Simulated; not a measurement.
Formation energy of LuSb, relaxed from a wurtzite start to space group P6_3/mmc (read at 0.02 Å)

Method: PBEsol, scalar-relativistic; no spin polarisation; PAW, 420 eV, 8×8×6 k-mesh, Gaussian smearing of 0.05 eV. The datasets are the program's generated set soft_2.

This is a trial structure: such lanthanide and actinide compounds mostly take the rock-salt structure.

The structure is hexagonal, space group P6_3/mmc (No. 194). The conventional cell has a = 5.111 Å, b = 5.111 Å, c = 5.936 Å, α = 90.00°, β = 90.00°, γ = 120.00°. Around Lu (site symmetry -6m2) lie 5 Sb at 2.95 to 2.97 Å. Around Sb (site symmetry -6m2) lie 5 Lu at 2.95 to 2.97 Å. (Shells end 15 % past the nearest neighbour.)

The elements were computed in their standard states with the same datasets, cutoff and functional. Total energies depend on the potentials used, so only differences within one code and one set of settings carry meaning.

Energy of the relaxed cell (4 atoms, smearing extrapolated to zero): -42042.117 eV. Elements, in eV/atom: Lu -14611.485, Sb -6408.086.

Task: What is the formation energy?

Result: [-42042.117 − (2 × -14611.485 + 2 × -6408.086)] / 4 = -0.74 eV/atom, or -72 kJ per mole of atoms.

The value is for 0 K, without zero-point energy. A negative value shows stability against the elements alone, not against other compounds or structures.

Formal charges Lu³⁺, Sb³⁻ balance and leave closed shells on every ion, yet the run finds no gap: the anions' valence bands overlap the cations' empty bands by 0.9 eV on the mesh. A better functional would shrink the overlap, but with one this large it would likely leave a semimetal or metal.

Scalar-relativistic only: spin–orbit splittings of the heavy atoms' levels are missing.

Run time: the PBEsol single point behind this (4 atoms in its input) needed 42 s (wall time) on 4 threads (processor not recorded). The program was a development build.
